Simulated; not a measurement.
Elements on the sites of an ideal rock salt lattice, at a guessed lattice constant:

```
C Ti V Mo
1.0
    -4.40900   -4.40900    0.00000
     0.00000    4.40900    4.40900
    -4.40900    4.40900   -4.40900
C Ti V Mo
12 4 4 4
Direct
  0.16667 0.33333 0.83333
  0.66667 0.33333 0.83333
  0.50000 0.50000 0.50000
  0.00000 0.50000 0.50000
  0.33333 0.66667 0.16667
  0.83333 0.66667 0.16667
  0.16667 0.83333 0.83333
  0.66667 0.83333 0.83333
  0.50000 0.00000 0.50000
  0.00000 0.00000 0.50000
  0.33333 0.16667 0.16667
  0.83333 0.16667 0.16667
  0.66667 0.33333 0.33333
  0.00000 0.50000 0.00000
  0.66667 0.83333 0.33333
  0.16667 0.83333 0.33333
  0.50000 0.00000 0.00000
  0.00000 0.00000 0.00000
  0.50000 0.50000 0.00000
  0.33333 0.66667 0.66667
  0.83333 0.16667 0.66667
  0.33333 0.16667 0.66667
  0.16667 0.33333 0.33333
  0.83333 0.66667 0.66667
```

Cell and atoms were relaxed without symmetry on coarser meshes and computed once more. The calculation used an electronic-structure code, DFT r2SCAN, scalar-relativistic, plane waves, PAW.

Settings: cutoff 500 eV, Γ-centred mesh 6×6×5 on the computed 24-atom cell, Gaussian smearing of 0.10 eV; no spin polarisation.

The relaxation ran on 3×3×2 (shifted) k points with a smearing of 0.1 eV, from sites shaken by 0.02 Å.

Problem. What does the relaxation give?

Solution. A volume of 9.77 Å³/atom and no gap on the mesh. It lies 0.49 eV/atom below the elements' standard states (static lattices, no corrections for gases). The atoms leave their sites by 0.05 Å (root mean square) and 0.10 Å at most, and the cell stretches by up to 0.3 % at fixed volume.

```xyz
24
Lattice="-4.2642 -4.2837 -0.0015 0.0000 4.2853 4.2672 -4.2762 4.2942 -4.2761" Properties=species:S:1:pos:R:3 pbc="T T T"
C    -4.3267    4.3269   -2.1475
C    -6.4086    2.1772   -2.1730
C    -4.2712    2.1665    0.0035
C    -2.1723    4.3002   -0.0130
C    -2.1291    2.1217    2.1570
C    -4.2364   -0.0028    2.1574
C    -4.3095    6.4375   -0.0233
C    -6.4069    4.3476   -0.0601
C    -4.2714    4.2829    2.0982
C    -2.1088    6.3875    2.1437
C    -2.1006   -0.0438    0.0318
C    -4.2272   -2.1661    0.0020
Ti   -4.2636    0.0011   -0.0030
Ti   -8.5280    2.1490   -2.1293
Ti   -4.2513    2.1327    2.1402
Ti   -2.1283    4.2758    2.1385
V    -6.4100    6.3998   -0.0362
V    -4.2838    4.2914   -4.2472
V    -6.3584    4.3076   -2.1318
V    -4.2705    4.2678   -0.0398
Mo   -6.4650   -0.0489   -2.1845
Mo   -4.2679    2.1926   -2.1748
Mo   -2.1233    2.1158    0.0042
Mo   -6.4088    2.2372    0.0335
```

The final mesh leaves forces up to 0.25 eV/Å and stresses up to 0.6 GPa: the relaxation ran on a coarser mesh, so the cell's shape, its bonds and its energy belong partly to that mesh.

Cost: 2 runs of about 43 core-minutes in all (earlier runs that led there not counted), on Intel Xeon Platinum 8488C (Sapphire Rapids) (shared hosts).